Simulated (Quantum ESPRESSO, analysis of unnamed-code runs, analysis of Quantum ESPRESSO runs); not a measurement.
# Substitutional Se in Si: charge-transition level against experiment (Quantum ESPRESSO), part 3 of 6

How near does this set-up come to the measured charge-transition level? Subject: substitutional Se in Si. Set-up: PBE, GBRV 1.5 PBE, 64-site cell, PBE lattice, k: the zone centre alone then 2x2x2 shifted, dielectric constants 11.7 and 11.7 (handbook). The model is a cell of 64 host atoms with 1 Si taken out and 1 Se put in. The level is the Fermi energy at which two charge states have equal formation energy, after a correction for the images of the charge. A local or semilocal functional is the cheapest first rung.

Quantum ESPRESSO 7.5; PBE, GBRV 1.5 PBE, 64-site cell, PBE lattice, k: the zone centre alone then 2x2x2 shifted, dielectric constants 11.7 and 11.7 (handbook).

So far: The structure; Relaxation, charge +2; Single point, charge +2.

**4. Relaxation, charge +1**

Level of this step: Quantum ESPRESSO plane-wave DFT, PBE, GBRV 1.5 PBE potentials; relaxation of all atoms of a defect supercell (Quantum ESPRESSO).

File pw.in:

```
&CONTROL
  calculation = 'relax'
  prefix = 'pwscf'
  outdir = './tmp'
  pseudo_dir = './pseudo'
  tprnfor = .true.
  disk_io = 'low'
  nstep = 70
  forc_conv_thr = 0.00078
  etot_conv_thr = 0.0001
/
&SYSTEM
  ibrav = 0
  nat = 64
  ntyp = 2
  ecutwfc = 45
  ecutrho = 360
  nbnd = 133
  occupations = 'smearing'
  smearing = 'fd'
  degauss = 0.00073499
  nspin = 2
  starting_magnetization(1) = 0.125
  starting_magnetization(2) = 0.0833
  tot_magnetization = 1
  tot_charge = 1
  nosym = .true.
/
&ELECTRONS
  conv_thr = 6d-08
  electron_maxstep = 100
  mixing_beta = 0.3
/
&IONS
  ion_dynamics = 'bfgs'
/
ATOMIC_SPECIES
Si    28.0850 si_pbe_v1.uspp.F.UPF
Se    78.9710 se_pbe_v1.uspp.F.UPF
CELL_PARAMETERS angstrom
  10.9364688678    0.0000000000    0.0000000000
   0.0000000000   10.9364688678    0.0000000000
   0.0000000000    0.0000000000   10.9364688678
ATOMIC_POSITIONS crystal
Si    -0.0015978551    0.0024028240    0.2535461523
Si     0.0015837690    0.2485613021   -0.0040402629
[... 1 atom line left out ...]
Si     0.2503270258    0.2454409362    0.2500994571
Si     0.1295422291    0.1247131364    0.3754333177
Si     0.1231763085    0.3711163161    0.1265789391
[... 1 atom line left out ...]
Se     0.3733912327    0.3738649239    0.3708738189
[... 5 atom lines left out ...]
Si     0.1268630005    0.3775255408    0.6216754289
[... 8 atom lines left out ...]
Si     0.3734749242    0.6213301628    0.1272601634
[... 3 atom lines left out ...]
Si     0.2514547362    0.5021726079    0.4962496110
[... 3 atom lines left out ...]
Si     0.3710933819    0.6226292764    0.6251410850
[... 5 atom lines left out ...]
Si     0.6207421705    0.1257637446    0.3735203102
[... 4 atom lines left out ...]
Si     0.4962593160    0.2489192160    0.4976039430
[... 6 atom lines left out ...]
Si     0.5002632362    0.4962105824    0.2474558064
[... 3 atom lines left out ...]
Si     0.6234593438    0.6209987030    0.3734132106
[... 10 atom lines left out ...]
Si     0.8708797791    0.8736304923    0.8735681731
K_POINTS gamma
```

Run with:

```console
$ OMP_NUM_THREADS=1 mpirun -n 4 pw.x -in pw.in > pw.out
```

Output:

```text
[banner, memory and clock lines left out]
          URL

     gamma-point specific algorithms are used

     bravais-lattice index     =            0
     lattice parameter (alat)  =      20.6669  a.u.
     unit-cell volume          =    8827.3016 (a.u.)^3
     number of atoms/cell      =           64
     number of atomic types    =            2
     number of electrons       =       257.00 (up: 129.00, down: 128.00)
     number of Kohn-Sham states=          133
     kinetic-energy cutoff     =      45.0000  Ry
     charge density cutoff     =     360.0000  Ry
     scf convergence threshold =      6.0E-08
     mixing beta               =       0.3000
     number of iterations used =            8  plain     mixing
     energy convergence thresh.=      1.0E-04
     force convergence thresh. =      7.8E-04
     Exchange-correlation= SLA  PW   PBE  PBE
                           (   1   4   3   4   0   0   0)
     nstep                     =           70

     celldm(1)=  20.666931  celldm(2)=   0.000000  celldm(3)=   0.000000
     celldm(4)=   0.000000  celldm(5)=   0.000000  celldm(6)=   0.000000

     crystal axes: (cart. coord. in units of alat)
               a(1) = (   1.000000   0.000000   0.000000 )
               a(2) = (   0.000000   1.000000   0.000000 )
               a(3) = (   0.000000   0.000000   1.000000 )

     reciprocal axes: (cart. coord. in units 2 pi/alat)
               b(1) = (  1.000000  0.000000  0.000000 )
               b(2) = (  0.000000  1.000000  0.000000 )
               b(3) = (  0.000000  0.000000  1.000000 )

     PseudoPot. # 1 for Si read from file:
     si_pbe_v1.uspp.F.UPF
     Pseudo is Ultrasoft + core correction, Zval =  4.0
     Generated by new atomic code, or converted to UPF format
     Using radial grid of  899 points,  6 beta functions with:
                l(1) =   0
                l(2) =   0
                l(3) =   1
                l(4) =   1
                l(5) =   2
                l(6) =   2
     Q(r) pseudized with  8 coefficients,  rinner =    0.900   0.900   0.900
                                                       0.900   0.900

     PseudoPot. # 2 for Se read from file:
     se_pbe_v1.uspp.F.UPF
     Pseudo is Ultrasoft + core correction, Zval =  6.0
     Generated by new atomic code, or converted to UPF format
     Using radial grid of  877 points,  6 beta functions with:
                l(1) =   0
                l(2) =   0
                l(3) =   1
                l(4) =   1
                l(5) =   2
                l(6) =   2
     Q(r) pseudized with  8 coefficients,  rinner =    1.300   1.300   1.300
                                                       1.300   1.300

     atomic species   valence    mass     pseudopotential
     Si                4.00    28.08500     Si( 1.00)
     Se                6.00    78.97100     Se( 1.00)

     Starting magnetic structure
     atomic species   magnetization
     Si              0.125
     Se              0.083

     No symmetry found

   Cartesian axes

     site n.     atom                  positions (alat units)
         1        Si     tau(   1) = (  -0.0015979   0.0024028   0.2535462  )
         2        Si     tau(   2) = (   0.0015838   0.2485613  -0.0040403  )
         3        Si     tau(   3) = (   0.2514003  -0.0039377   0.0018535  )
         4        Si     tau(   4) = (   0.2503270   0.2454409   0.2500995  )
         5        Si     tau(   5) = (   0.1295422   0.1247131   0.3754333  )
         6        Si     tau(   6) = (   0.1231763   0.3711163   0.1265789  )
         7        Si     tau(   7) = (   0.3731372   0.1226082   0.1215778  )
         8        Se     tau(   8) = (   0.3733912   0.3738649   0.3708738  )
         9        Si     tau(   9) = (   0.0009674   0.0037100   0.7475097  )
        10        Si     tau(  10) = (  -0.0021447   0.2539202   0.5009666  )
        11        Si     tau(  11) = (   0.2537625   0.0011237   0.4976584  )
        12        Si     tau(  12) = (   0.2529027   0.2535237   0.7502438  )
        13        Si     tau(  13) = (   0.1269078   0.1223421   0.8718066  )
        14        Si     tau(  14) = (   0.1268630   0.3775255   0.6216754  )
        15        Si     tau(  15) = (   0.3718278   0.1263864   0.6279861  )
        16        Si     tau(  16) = (   0.3760877   0.3784901   0.8777455  )
        17        Si     tau(  17) = (   0.0014285   0.5014974   0.2540767  )
[...]
57        Si     tau(  57) = (   0.4986124   0.4968140   0.7529708  )
        58        Si     tau(  58) = (   0.4961577   0.7491624   0.5023318  )
        59        Si     tau(  59) = (   0.7494732   0.4963725   0.4972676  )
        60        Si     tau(  60) = (   0.7487090   0.7458181   0.7486784  )
        61        Si     tau(  61) = (   0.6246968   0.6241113   0.8794744  )
        62        Si     tau(  62) = (   0.6231250   0.8729914   0.6286540  )
        63        Si     tau(  63) = (   0.8704825   0.6245727   0.6244421  )
        64        Si     tau(  64) = (   0.8708798   0.8736305   0.8735682  )

     number of k points=     1  Fermi-Dirac smearing, width (Ry)=  0.0007
                       cart. coord. in units 2pi/alat
        k(    1) = (   0.0000000   0.0000000   0.0000000), wk =   1.0000000

     Dense  grid:   509179 G-vectors     FFT dimensions: ( 125, 125, 125)

     Smooth grid:   180047 G-vectors     FFT dimensions: (  90,  90,  90)

     Generating pointlists ...
     new r_m :   0.0864 (alat units)  1.7860 (a.u.) for type    1
     new r_m :   0.0887 (alat units)  1.8329 (a.u.) for type    2

     Initial potential from superposition of free atoms

     starting charge     257.9576, renormalised to     257.0000
     Starting wfcs are  256 randomized atomic wfcs

     Self-consistent Calculation

     iteration #  1     ecut=    45.00 Ry     beta= 0.30
     Davidson diagonalization with overlap
     ethr =  1.00E-02,  avg # of iterations =  2.0

     Threshold (ethr) on eigenvalues was too large:
     Diagonalizing with lowered threshold

     Davidson diagonalization with overlap
     ethr =  8.32E-04,  avg # of iterations =  4.0

     total energy              =    -647.90723993 Ry
     estimated scf accuracy    <       2.31664363 Ry

     total magnetization       =     1.00 Bohr mag/cell
     absolute magnetization    =     1.34 Bohr mag/cell

     iteration #  2     ecut=    45.00 Ry     beta= 0.30
     Davidson diagonalization with overlap
     ethr =  9.01E-04,  avg # of iterations =  2.5

     total energy              =    -647.96284582 Ry
     estimated scf accuracy    <       0.90354403 Ry

[...]
Si              -0.0002690671       -0.0004233450        0.7494176667
Si              -0.0010227940        0.2493559890        0.4995573658
Si               0.2493496332       -0.0011621878        0.4997960116
Si               0.2492030049        0.2495337607        0.7501989463
Si               0.1242411815        0.1244517766        0.8746707266
Si               0.1226750937        0.3729436047        0.6261849306
Si               0.3726864858        0.1231252494        0.6262205788
Si               0.3746852079        0.3743961017        0.8745728089
[...]
NEW-OLD atomic charge density approx. for the potential
     Generating pointlists ...

     Self-consistent Calculation

     iteration #  1     ecut=    45.00 Ry     beta= 0.30
     Davidson diagonalization with overlap
     ethr =  1.00E-06,  avg # of iterations =  2.0

     Threshold (ethr) on eigenvalues was too large:
     Diagonalizing with lowered threshold

     Davidson diagonalization with overlap
     ethr =  1.86E-09,  avg # of iterations =  8.0

     total energy              =    -648.13573907 Ry
     estimated scf accuracy    <       0.00000706 Ry

     total magnetization       =     1.00 Bohr mag/cell
     absolute magnetization    =     1.21 Bohr mag/cell

     iteration #  2     ecut=    45.00 Ry     beta= 0.30
     Davidson diagonalization with overlap
     ethr =  2.75E-09,  avg # of iterations =  2.0

     total energy              =    -648.13573945 Ry
     estimated scf accuracy    <       0.00000229 Ry

     total magnetization       =     1.00 Bohr mag/cell
     absolute magnetization    =     1.21 Bohr mag/cell

     iteration #  3     ecut=    45.00 Ry     beta= 0.30
     Davidson diagonalization with overlap
     ethr =  8.92E-10,  avg # of iterations =  2.0

     total energy              =    -648.13573965 Ry
     estimated scf accuracy    <       0.00000075 Ry

     total magnetization       =     1.00 Bohr mag/cell
     absolute magnetization    =     1.21 Bohr mag/cell

     iteration #  4     ecut=    45.00 Ry     beta= 0.30
     Davidson diagonalization with overlap
     ethr =  2.92E-10,  avg # of iterations =  2.0

     total energy              =    -648.13573970 Ry
     estimated scf accuracy    <       0.00000014 Ry

     total magnetization       =     1.00 Bohr mag/cell
     absolute magnetization    =     1.21 Bohr mag/cell

     iteration #  5     ecut=    45.00 Ry     beta= 0.30
     Davidson diagonalization with overlap
     ethr =  5.30E-11,  avg # of iterations =  4.5

     total energy              =    -648.13573971 Ry
     estimated scf accuracy    <       0.00000003 Ry

     total magnetization       =     1.00 Bohr mag/cell
     absolute magnetization    =     1.21 Bohr mag/cell

     iteration #  6     ecut=    45.00 Ry     beta= 0.30
     Davidson diagonalization with overlap
     ethr =  1.11E-11,  avg # of iterations =  4.0

     total energy              =    -648.13573972 Ry
     estimated scf accuracy    <          9.0E-09 Ry

     total magnetization       =     1.00 Bohr mag/cell
     absolute magnetization    =     1.21 Bohr mag/cell

     iteration #  7     ecut=    45.00 Ry     beta= 0.30
     Davidson diagonalization with overlap
     ethr =  3.50E-12,  avg # of iterations =  4.0

     total energy              =    -648.13573972 Ry
     estimated scf accuracy    <          6.3E-10 Ry

     total magnetization       =     1.00 Bohr mag/cell
     absolute magnetization    =     1.21 Bohr mag/cell

     iteration #  8     ecut=    45.00 Ry     beta= 0.30
     Davidson diagonalization with overlap
     ethr =  2.45E-13,  avg # of iterations =  6.0

     total energy              =    -648.13573972 Ry
     estimated scf accuracy    <          1.5E-09 Ry

     total magnetization       =     1.00 Bohr mag/cell
     absolute magnetization    =     1.21 Bohr mag/cell

     iteration #  9     ecut=    45.00 Ry     beta= 0.30
     Davidson diagonalization with overlap
     ethr =  2.45E-13,  avg # of iterations =  4.5

     Magnetic moment per site  (integrated on atomic sphere of radius R)
[...]
atom  57 (R=0.086)  charge=  1.6818  magn=  0.0018
     atom  58 (R=0.086)  charge=  1.6813  magn=  0.0019
     atom  59 (R=0.086)  charge=  1.6812  magn=  0.0019
     atom  60 (R=0.086)  charge=  1.6792  magn= -0.0000
     atom  61 (R=0.086)  charge=  1.6810  magn= -0.0003
     atom  62 (R=0.086)  charge=  1.6808  magn= -0.0003
     atom  63 (R=0.086)  charge=  1.6810  magn= -0.0003
     atom  64 (R=0.086)  charge=  1.6793  magn=  0.0002

     End of self-consistent calculation

 ------ SPIN UP ------------

          k = 0.0000 0.0000 0.0000 ( 22513 PWs)   bands (ev):

[...]
6.0236   6.7638   6.7644   6.7649   6.8598

 ------ SPIN DOWN ----------

          k = 0.0000 0.0000 0.0000 ( 22513 PWs)   bands (ev):

[...]
2.2855   2.2871   2.2874   2.2893   2.2901   2.2903   2.3699   2.3704
     2.3742   2.3752   2.3760   2.3947   2.3962   2.3965   2.3992   2.4026
     2.4037   2.4040   2.5083   2.5088   2.5092   2.5426   2.5435   3.1684
     3.1691   3.1699   3.2592   3.2595   3.2597   3.9478   3.9484   3.9497
     4.1610   4.1619   4.1623   4.1629   4.1633   4.1638   4.2377   4.2388
     4.2393   4.5536   4.5548   4.5564   4.6886   4.6896   4.6898   4.7460
     4.7462   4.7537   4.7963   4.7973   4.7983   4.8378   4.8385   4.8899
     4.8907   4.8913   4.9009   4.9019   4.9025   5.9959   5.9961   5.9965
     6.2089   6.7869   6.7874   6.7879   6.8791

     the spin up/dw Fermi energies are     6.4979    6.1080 ev

!    total energy              =    -648.13573972 Ry
     estimated scf accuracy    <          2.2E-10 Ry
     smearing contrib. (-TS)   =      -0.00000071 Ry
     internal energy E=F+TS    =    -648.13573901 Ry

     The total energy is F=E-TS. E is the sum of the following terms:
     one-electron contribution =     157.03960538 Ry
     hartree contribution      =      38.59765731 Ry
     xc contribution           =    -300.21850507 Ry
     ewald contribution        =    -543.55449662 Ry

     total magnetization       =     1.00 Bohr mag/cell
     absolute magnetization    =     1.21 Bohr mag/cell

     convergence has been achieved in   9 iterations

     Forces acting on atoms (cartesian axes, Ry/au):

[...]
atom   57 type  1   force =    -0.00034632    0.00035683   -0.00017972
     atom   58 type  1   force =    -0.00030146    0.00001146   -0.00012460
     atom   59 type  1   force =     0.00000253   -0.00024529    0.00004134
     atom   60 type  1   force =     0.00001666   -0.00033912   -0.00010120
     atom   61 type  1   force =    -0.00039647   -0.00001782    0.00005987
     atom   62 type  1   force =    -0.00007125    0.00016131   -0.00014796
     atom   63 type  1   force =     0.00030783   -0.00046510   -0.00038165
     atom   64 type  1   force =     0.00003129    0.00005467   -0.00014440

     Total force =     0.003771     Total SCF correction =     0.000028
     Energy error            =      3.1E-05 Ry
     Gradient error          =      7.5E-04 Ry/Bohr

     bfgs converged in  16 scf cycles and  15 bfgs steps
     (criteria: energy <  1.0E-04 Ry, force <  7.8E-04 Ry/Bohr)

     End of BFGS Geometry Optimization

     Final energy             =    -648.1357397204 Ry

     File ./tmp/pwscf.bfgs deleted, as requested
Begin final coordinates

ATOMIC_POSITIONS (crystal)
[...]
Si               0.4999022806        0.4996858106        0.7504815808
Si               0.4998256061        0.7503100163        0.4997118606
Si               0.7503726405        0.4999644867        0.4996231864
Si               0.7492655672        0.7498908803        0.7496355046
Si               0.6248025851        0.6248195920        0.8749025912
Si               0.6245713170        0.8750186647        0.6247449719
Si               0.8744540299        0.6252759994        0.6247673044
Si               0.8746719524        0.8745969884        0.8744628205
End final coordinates
```

Hardware: 4 MPI ranks of Arm Neoverse V1, shared host.

Relaxation path:

```csv
step,energy less that of the first step (eV)
0,0.0000
1,-0.7991
2,-1.2489
3,-1.4707
4,-1.5196
5,-1.5687
6,-1.5929
7,-1.5992
8,-1.6051
9,-1.6094
10,-1.6110
11,-1.6129
12,-1.6149
13,-1.6159
14,-1.6168
15,-1.6172
```

The atoms that moved most (Å):

```csv
atom,dx,dy,dz,length
Si42,0.146,-0.100,0.133,0.222
Si27,-0.133,0.084,0.149,0.217
Si49,0.101,0.152,-0.090,0.203
Si4,-0.122,-0.070,-0.122,0.186
Si14,-0.046,-0.050,0.049,0.084
Si5,-0.072,-0.022,0.008,0.076
Si23,-0.012,0.057,-0.047,0.075
Si53,0.031,0.059,0.030,0.073
```

Neighbours of Se8 at the end:

```csv
atom,distance (Å)
Si42,2.561
Si49,2.561
Si27,2.562
Si4,2.565
Si38,3.890
Si6,3.891
Si23,3.892
Si31,3.892
Si37,3.892
Si21,3.893
Si5,3.893
Si15,3.893
Si14,3.894
Si53,3.894
Si7,3.896
Si46,3.897
```

Read from the output:

| Quantity | Value |
| --- | --- |
| total moment | 1.000 μB |
| integral of the absolute spin density | 1.205 μB |

First to last step the energy falls by 1.617 eV; the largest move, 0.22 Å, is that of Si42. Judged within 0.08 Å, the space group went from P1 to P-43m.

(Part 3 of 6 ends here.)

[Logs are printed without paths, hosts, clocks, repeated set-up lines and the standing remarks that a program may print on its own settings, such as how far it seeks lower states.]

[Hosts, paths, dates, database ids (printed as entryN), source tags and the programs' standing remarks are cut or masked in the printed files.]

[For some hosts the program warned that the k-mesh of the response run may be too coarse for force constants and the static dielectric constant; such warnings are not shown here.]
